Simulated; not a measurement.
The elements of this relaxed trial crystal are hidden behind letters.

```
lattice vectors (Å)
   4.1246    0.0000    0.0000
   0.0000    4.1246    0.0000
   0.0000    0.0000    5.7983
fractional positions
X 0.5000 0.5000 0.5000
Z 0.0000 0.5000 0.2546
Z 0.0000 0.5000 0.7454
Z 0.5000 0.0000 0.2546
Z 0.5000 0.0000 0.7454
Q 0.0000 0.0000 0.0000
Q 0.5000 0.5000 0.0000
Q 0.0000 0.0000 0.5000
```

The calculation used DFT PBE, scalar-relativistic, plane waves, PAW. Settings of the last relaxation (8-atom cell): 420 eV, 10×10×8 k points, Gaussian smearing of 0.10 eV, collinear spin.

| Property | Result |
| --- | --- |
| Space group | P4/mmm (No. 123) |
| Conventional cell | a = 4.125 Å, c = 5.798 Å |
| Volume per atom | 12.33 Å³ |
| Density | 7.99 g/cm³ |
| Formation energy | −0.52 eV/atom |
| Gap on the 10×10×8 mesh of the 8-atom cell | 0 eV (a metal) |
| Net moment per atom | 0.10 μB |

Energies are uncorrected and count from the elements' standard states at the same level.

Problem. X is a d-block element of period 4, Z is a p-block element of period 3 and Q is a d-block element of period 5. Which elements are they?

Solution. X = Co, Z = Si, Q = Ru, so the formula is CoSi4Ru3. Density times volume gives a mean mass of 7.99 × 12.33/1.6605 = 59.3 u per atom, and this set has 59.3 u. Around Co lie 8 Si at 2.51 Å and 6 Ru at 2.90–2.92 Å; around Si lie 2 Co at 2.51 Å, 6 Ru at 2.51–2.54 Å and 6 Si at 2.85–2.95 Å; around Ru on its first site lie 8 Si at 2.54 Å and 6 Ru at 2.90–2.92 Å; 2 more sites not described. Other sets within the hints have nearly the same mass, so mass alone doesn't settle it; this one was computed.

The magnetic state reached may not be the lowest. A structure relaxed within its symmetry needn't be a true minimum. Another cell of CoSi4Ru3 relaxed alike, in P4/mmm, lies 14 meV/atom lower, so this cell isn't the stable form at this level.

Wall time of the runs with 8 atoms in the input, where recorded: PBE single point, 21 s; PBE cell relaxation (3 runs), 83 s to 5.7 min each. They ran on one thread of AMD EPYC 7R43 (Zen 3). Launch command: `dft run input.yaml --threads 1 --pin off --max-ram 2560MiB --backend cpu --events-out ev --progress --plain --runs-dir out`. The times give a sense of scale, and aren't a controlled comparison. The hosts were shared, so the times are rough. The program was a development build.
